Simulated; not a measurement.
## Is this AlAs structure stable?

It was reached by relaxing an invented guess, and it needn't be the stable form of this composition.

These are results of DFT PBE, scalar-relativistic, plane waves, PAW, not measurements. Settings of the last relaxation (8-atom cell): 420 eV, 12×12×2 k points, Gaussian smearing of 0.02 eV, no spin polarisation.

```
Al As
1.0
     4.04568    0.00000    0.00000
    -2.02284    3.50366    0.00000
     0.00000    0.00000   13.25619
Al As
4 4
Direct
  0.00000 0.00000 0.09365
  0.00000 0.00000 0.59365
  0.33333 0.66667 0.34373
  0.66667 0.33333 0.84373
  0.00000 0.00000 0.40663
  0.00000 0.00000 0.90663
  0.33333 0.66667 0.15599
  0.66667 0.33333 0.65599
```

The zero of energy is the elements' standard structures at the same level; no fitted shifts are applied.

**Question.** These tests were run: energy against the elements; phonons on a 2×2×1 q mesh; elastic tensor. What do they show?

**Answer.**

```
                       test                         result
energy against the elements                 −0.486 eV/atom
  phonons on a 2×2×1 q mesh  no imaginary mode on the mesh
             elastic tensor        least eigenvalue 33 GPa
```

It fails none of these tests. Other phases of the system weren't compared here, so this isn't yet thermodynamic stability.

The reference form of As is held partly by dispersion forces, which this level lacks. The run for the phonons used a 12×12×2 k mesh. The run for the elastic tensor used a 12×12×2 k mesh.

Wall-clock times, where recorded: PBE single point (8 atoms), 2.2 s; PBE cell relaxation (8 atoms), 16 s; PBE phonon run, 11 min; PBE elastic-constant run (8 atoms), 14 min. They ran on 4 threads of Arm Neoverse V1. Launch command: `dft run input.yaml --threads 4 --pin off --max-ram 8192MiB --backend cpu --events-out ev --progress --plain --runs-dir out`. Each time covers all that its run computed. The hosts were shared, so the times are rough. The program was a development build.
